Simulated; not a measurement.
All numbers below come from DFT PBE, scalar-relativistic, plane waves, PAW. The screen uses 420 eV, coarse Γ-centred meshes (up to 0.6 Å⁻¹ on the start cell), Gaussian smearing of 0.2 eV, tolerances of 0.08 eV/Å and 0.8 GPa and 16 steps at most, with the symmetry of each start kept. No spin polarisation. Energies are free energies per atom, good to about 0.1 eV/atom between metallic cells, end volumes are rough, and groups of ends are read at 0.1 Å.

Two trial cells of TiAl3, not yet relaxed:

A.

```xyz
4
Lattice="-2.5940 2.5940 2.5940 2.5940 -2.5940 2.5940 2.5940 2.5940 -2.5940" Properties=species:S:1:pos:R:3 pbc="T T T"
Ti    0.0000    0.0000    0.0000
Al    2.5940    0.0000    0.0000
Al    0.0000    2.5940    0.0000
Al    0.0000    0.0000    2.5940
```

B.

```xyz
4
Lattice="4.5466 0.0000 0.0000 -2.2733 3.9375 0.0000 0.0000 0.0000 3.6173" Properties=species:S:1:pos:R:3 pbc="T T T"
Ti    0.0000    0.0000    0.9824
Al    2.2733    0.0000    1.5599
Al   -1.1366    1.9687    1.5599
Al    1.1366    1.9687    1.5599
```

Problem. Which is lower as given, and which after relaxing?

Solution. As given, A is lower by 0.90 eV/atom. Relaxed, B is lower by 0.76 eV/atom, so the order turns round. A goes from Im-3m at 17.5 Å³/atom to Im-3m at 20.1 Å³/atom and gains 0.09 eV/atom. B goes from P6mm at 16.2 Å³/atom to P6/mmm at 16.7 Å³/atom and gains 1.75 eV/atom. The closest pair in A goes from Ti–Al and Al–Al at 2.59 Å to Ti–Al and Al–Al at 2.72 Å. The closest pair in B goes from Al–Al at 2.27 Å to Al–Al at 2.62 Å. At the end: counting all near atoms (those within 1.25 times the shortest distance at each site), A has Ti 6, Al 6 and B has Ti 14, Al 10. The lowest end among all the guesses of this search lies 0.17 eV/atom under the better of the two.

Of two of the runs behind this (PBE cell relaxation; inputs of 4 atoms), the shorter needed 4.1 s of wall time and the longer 21 s, on one thread of Arm Neoverse V2. Launch command: `dft run input.yaml --threads 1 --pin off --max-ram 2560MiB --backend cpu --events-out ev --progress --plain --runs-dir out`. The hosts were shared, and the program was a development build.
